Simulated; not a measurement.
# TiBe2: forces and stress of a distorted cell

Cell: model TiBe2 in the fluorite structure, strained and with atoms displaced.

Level of theory: PBE (all-electron LAPW, scalar relativity, no spin–orbit coupling, point nucleus). 2×2×2 (half-step shift) k-points (coarse, not zone-converged), Fermi–Dirac occupations at kT = 0.15 eV. In metals such a mesh can move stress, forces and moments by their own size. On this fcc-type cell the shift lowers the mesh's symmetry. No spin polarisation.

```
Ti Be
1.0
    -3.00266    0.00084    3.04939
    -0.07513    2.66104    2.97510
    -3.03223    2.76490   -0.02873
Ti Be
1 2
Direct
  0.88721 0.72886 0.75411
  0.01594 0.05946 0.98368
  0.62946 0.41657 0.47332
```

Predict the output of the run.


| atom | Fx (eV/Å) | Fy (eV/Å) | Fz (eV/Å) |
| --- | --- | --- | --- |
| Ti1 | 1.569 | -0.655 | -0.895 |
| Be2 | -1.171 | 0.253 | -0.360 |
| Be3 | -0.398 | 0.402 | 1.255 |

Stress xx yy zz yz xz xy in GPa, positive in compression: -4.79 -3.90 -0.19 10.75 5.80 2.52.

```yaml
All-electron_E_−_TS_for_this_scheme: -24033.920 eV
Pressure: -2.96 GPa
Largest_force: 1.921 eV/Å
```

What does LDA (PW92) give for this geometry?

Against PBE, the pressure decreases by 3.77 GPa to -6.73 GPa, and the forces move by 0.092 eV/Å (r.m.s. over the atoms).

Forces (eV/Å): Ti1 (1.494, -0.623, -0.858); Be2 (-1.081, 0.261, -0.321); Be3 (-0.413, 0.362, 1.179).
